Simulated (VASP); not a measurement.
# C₂H₃F: training a force field on the fly

C₂H₃F, molecule in box, 6 atoms in the cell. PBE, machine-learned force field trained on the fly; PAW potentials C, F, H (PBE set).

## Input

INCAR.step1:
```
ALGO     = Fast           # electronic algorithm
ANDERSEN_PROB= 0.1          
EDIFF    = 1E-5           # SCF threshold, eV
ENCUT    = 400            # plane-wave cutoff, eV
IBRION   = 0              # ionic algorithm
ISIF     = 2              # what is computed and relaxed
ISMEAR   = 0              # smearing method
ISYM     = 0            
LCHARG   = F              # write CHGCAR
LREAL    = F              # projectors in reciprocal space
LWAVE    = F              # write WAVECAR
MDALGO   = 1            
ML_CTIFOR= 1E-6         
ML_ICRITERIA= 0            
ML_LMLFF = T            
ML_MODE  = train        
ML_NMDINT= 1            
ML_WTSIF = 1E-10        
NELM     = 100            # most SCF steps
NELMIN   = 4            
NSW      = 160            # ionic steps
POTIM    = 0.7            # step
PREC     = Normal         # precision mode
RANDOM_SEED= 149778 0 0   
SIGMA    = 0.05           # smearing width, eV
TEBEG    = 300           
```

INCAR.step2, as INCAR.step1 but for:
```
- ANDERSEN_PROB = 0.1
- MDALGO = 1
- ML_CTIFOR = 1E-6
- ML_ICRITERIA = 0
- ML_NMDINT = 1
- NSW = 160
- RANDOM_SEED = 149778 0 0
- TEBEG = 300
+ LANGEVIN_GAMMA = 10 10 10
+ MDALGO = 3
+ ML_CTIFOR = 0.02
+ ML_NMDINT = 2
+ NSW = 2500
+ RANDOM_SEED = 404593 0 0
+ TEBEG = 180
+ TEEND = 375
```

INCAR.step3:
```
ALGO     = Fast           # electronic algorithm
EDIFF    = 1E-5           # SCF threshold, eV
ENCUT    = 400            # plane-wave cutoff, eV
ISMEAR   = 0              # smearing method
ISYM     = 0            
LCHARG   = F              # write CHGCAR
LREAL    = F              # projectors in reciprocal space
LWAVE    = F              # write WAVECAR
ML_LMLFF = T            
ML_MODE  = refit        
ML_WTSIF = 1E-10        
NELM     = 100            # most SCF steps
NELMIN   = 4            
PREC     = Normal         # precision mode
SIGMA    = 0.05           # smearing width, eV
```

INCAR.step4:
```
ENCUT    = 400            # plane-wave cutoff, eV
IBRION   = -1             # ionic algorithm
ISMEAR   = 0              # smearing method
ISYM     = 0            
LCHARG   = F              # write CHGCAR
LWAVE    = F              # write WAVECAR
ML_LMLFF = T            
ML_MODE  = run          
NSW      = 0              # ionic steps
NWRITE   = 2            
PREC     = Normal         # precision mode
SIGMA    = 0.05           # smearing width, eV
```

INCAR.step5:
```
ALGO     = Fast           # electronic algorithm
EDIFF    = 1E-5           # SCF threshold, eV
ENCUT    = 400            # plane-wave cutoff, eV
ISMEAR   = 0              # smearing method
ISYM     = 0            
LCHARG   = F              # write CHGCAR
LREAL    = F              # projectors in reciprocal space
LWAVE    = F              # write WAVECAR
NELM     = 100            # most SCF steps
NELMIN   = 4            
PREC     = Normal         # precision mode
SIGMA    = 0.05           # smearing width, eV
```

INCAR.step6:
```
EDIFFG   = -2E-4          # ionic threshold
ENCUT    = 400            # plane-wave cutoff, eV
IBRION   = 2              # ionic algorithm
ISIF     = 2              # what is computed and relaxed
ISMEAR   = 0              # smearing method
ISYM     = 0            
LCHARG   = F              # write CHGCAR
LWAVE    = F              # write WAVECAR
ML_LMLFF = T            
ML_MODE  = run          
NSW      = 300            # ionic steps
NWRITE   = 0            
PREC     = Normal         # precision mode
SIGMA    = 0.05           # smearing width, eV
```

INCAR.step9, as INCAR.step6 but for:
```
- EDIFFG = -2E-4
- IBRION = 2
- ISIF = 2
- NSW = 300
+ IBRION = 5
+ NFREE = 2
+ NSW = 1
+ POTIM = 0.01
```

KPOINTS:
```
k-points
0
Gamma
  1 1 1
```

POSCAR.step1:
```
H3C2F
1.0
    8.5000000000      0.0000000000      0.0000000000
    0.0000000000      8.5000000000      0.0000000000
    0.0000000000      0.0000000000      8.0000000000
C F H
2 1 3
Direct
    0.4367882300      0.5171235300      0.4459687400
    0.5575176400      0.5062176500      0.5483937400
    0.6135411700      0.3678529400      0.6007562500
    0.3770588200      0.4136294100      0.3992437500
    0.3963176500      0.6321470600      0.4076062400
    0.6229411800      0.6043000000      0.6001562500
```

Commands (each step's output is kept before the next begins):
```
cat potpaw_PBE.64/C/POTCAR potpaw_PBE.64/F/POTCAR potpaw_PBE.64/H/POTCAR > POTCAR
cp INCAR.step1 INCAR
cp POSCAR.step1 POSCAR
mpirun -np 4 vasp_gam > vasp.out
cp ML_ABN ../ML_AB
cp CONTCAR POSCAR
cp ../ML_AB ML_AB
cp INCAR.step2 INCAR
mpirun -np 4 vasp_gam > vasp.out
cp ML_ABN ../ML_AB
cp CONTCAR POSCAR
cp ../ML_AB ML_AB
cp INCAR.step3 INCAR
mpirun -np 4 vasp_gam > vasp.out
cp ML_FFN ../ML_FF
cp ../ML_FF ML_FF
rm ML_AB
cp INCAR.step4 INCAR
mpirun -np 4 vasp_gam > vasp.out
cp INCAR.step5 INCAR
mpirun -np 4 vasp_gam > vasp.out
cp INCAR.step6 INCAR
cp POSCAR.step1 POSCAR
mpirun -np 4 vasp_gam > vasp.out
cp CONTCAR ../POSCAR.min
cp CONTCAR POSCAR
cp INCAR.step5 INCAR
mpirun -np 4 vasp_gam > vasp.out
cp INCAR.step4 INCAR
mpirun -np 4 vasp_gam > vasp.out
cp INCAR.step9 INCAR
mpirun -np 4 vasp_gam > vasp.out
# HESSEMAT: energy, positions and Cartesian Hessian from this step
cp HESSEMAT ../HESSEMAT
```

## Result

- Force error of the fit (eV/Å): 0.007
- Energy error of the fit (eV/atom): 0.0001
- DFT steps: 210

The training runs are MD at 180 to 375 K, 1.9 ps in all.

Between the last frame of the training run and the structure relaxed on the force field, the force field gives 0.160 eV and DFT 0.155 eV.

ML_LOGFILE.step1:
```
# STATUS This line describes the overall status of each step.
# STATUS
# STATUS nstep ..... MD time step or input structure counter
# STATUS state ..... One-word description of step action
# STATUS             - "accurate"  (1) : Errors are low, force field is used
# STATUS             - "threshold" (2) : Errors exceeded threshold, structure is sampled from ab initio
# STATUS             - "learning"  (3) : Stored configurations are used for training force field
# STATUS             - "critical"  (4) : Errors are high, ab initio sampling and learning is enforced
# STATUS             - "predict"   (5) : Force field is used in prediction mode only, no error checking
# STATUS             - "predfast"  (6) : Prediction mode only, no error checking, no error estimates
# STATUS             - "interval"  (7) : Errors exceeded threshold, but too close to last sampling (ML_NMDINT)
# STATUS is ........ Integer representation of above one-word description (integer in parenthesis)
# STATUS doabin .... Perform ab initio calculation (T/F)
# STATUS iff ....... Force field available (T/F, False after startup hints to possible convergence problems)
[... 34 lines left out ...]
BEEF                  157   7.36194420E-06   7.66200068E-03   3.56434557E-03   1.00000000E-06   9.22889523E-02   5.79186761E-02
BEEF                  158   7.16874198E-06   7.64382955E-03   3.55614699E-03   1.00000000E-06   9.20930771E-02   5.79084801E-02
BEEF                  159   6.70687352E-06   7.03471886E-03   3.33161358E-03   1.00000000E-06   9.01839372E-02   5.71660300E-02
BEEF                  160   6.31440352E-06   6.78386607E-03   3.04273806E-03   1.00000000E-06   8.86469608E-02   5.64906398E-02
ERR                   157   8.98314847E-05   1.46507568E-02   3.01830992E+00
ERR                   158   9.05164951E-05   1.47357448E-02   3.02528283E+00
ERR                   159   9.02088862E-05   1.47800230E-02   3.02646980E+00
ERR                   160   9.01095654E-05   1.47869866E-02   3.03525698E+00
```

ML_LOGFILE.step2:
```
# STATUS This line describes the overall status of each step.
# STATUS
# STATUS nstep ..... MD time step or input structure counter
# STATUS state ..... One-word description of step action
# STATUS             - "accurate"  (1) : Errors are low, force field is used
# STATUS             - "threshold" (2) : Errors exceeded threshold, structure is sampled from ab initio
# STATUS             - "learning"  (3) : Stored configurations are used for training force field
# STATUS             - "critical"  (4) : Errors are high, ab initio sampling and learning is enforced
# STATUS             - "predict"   (5) : Force field is used in prediction mode only, no error checking
# STATUS             - "predfast"  (6) : Prediction mode only, no error checking, no error estimates
# STATUS             - "interval"  (7) : Errors exceeded threshold, but too close to last sampling (ML_NMDINT)
# STATUS is ........ Integer representation of above one-word description (integer in parenthesis)
# STATUS doabin .... Perform ab initio calculation (T/F)
# STATUS iff ....... Force field available (T/F, False after startup hints to possible convergence problems)
[... 34 lines left out ...]
BEEF                 2497   3.81736781E-05   1.22238182E-02   5.50901127E-03   2.00000000E-02   1.26466281E-01   6.09293546E-02
BEEF                 2498   3.85324145E-05   1.18641372E-02   5.55815039E-03   2.00000000E-02   1.28714470E-01   6.22432348E-02
BEEF                 2499   3.89306363E-05   1.20332883E-02   5.74129060E-03   2.00000000E-02   1.31354248E-01   6.39589414E-02
BEEF                 2500   3.47615524E-05   1.16109713E-02   5.52399311E-03   1.22378361E-02   1.16279889E-01   5.86823096E-02
ERR                  1113   1.07569971E-04   1.57570785E-02   3.03157865E+00
ERR                  2055   1.06953733E-04   1.52756926E-02   2.93544544E+00
ERR                  2228   1.02639268E-04   1.55048425E-02   3.00832207E+00
ERR                  2500   1.05844187E-04   1.47231342E-02   3.18063746E+00
```

ML_LOGFILE.step3:
```
# STATUS This line describes the overall status of each step.
# STATUS
# STATUS nstep ..... MD time step or input structure counter
# STATUS state ..... One-word description of step action
# STATUS             - "accurate"  (1) : Errors are low, force field is used
# STATUS             - "threshold" (2) : Errors exceeded threshold, structure is sampled from ab initio
# STATUS             - "learning"  (3) : Stored configurations are used for training force field
# STATUS             - "critical"  (4) : Errors are high, ab initio sampling and learning is enforced
# STATUS             - "predict"   (5) : Force field is used in prediction mode only, no error checking
# STATUS             - "predfast"  (6) : Prediction mode only, no error checking, no error estimates
# STATUS             - "interval"  (7) : Errors exceeded threshold, but too close to last sampling (ML_NMDINT)
# STATUS is ........ Integer representation of above one-word description (integer in parenthesis)
# STATUS doabin .... Perform ab initio calculation (T/F)
# STATUS iff ....... Force field available (T/F, False after startup hints to possible convergence problems)
[... 20 lines left out ...]
# BEEF bee_ave_stress ... Bayesian error estimate of stresses (average) (kB)
# BEEF              nstep       bee_energy    bee_max_force    bee_ave_force        threshold   bee_max_stress   bee_ave_stress
# BEEF                  2                3                4                5                6                7                8
# SPRSC This line shows the results of sparsification regarding the number
# SPRSC of reference structures and local reference configurations.
# SPRSC
STATUS                  0  learning  3      T      F         0         0
STATUS                  1  accurate  1      F      T         1         1
SPRSC                   0       209       209 C        169       169 F         81        81 H        223       223
ERR                     0   6.12148650E-05   6.60992775E-03   3.25793114E+00
```

Limits: the nuclei move classically.

VASP 6.6.1 took 231 s on 4 cores (Intel Xeon Platinum 8488C (Sapphire Rapids)), a shared host.
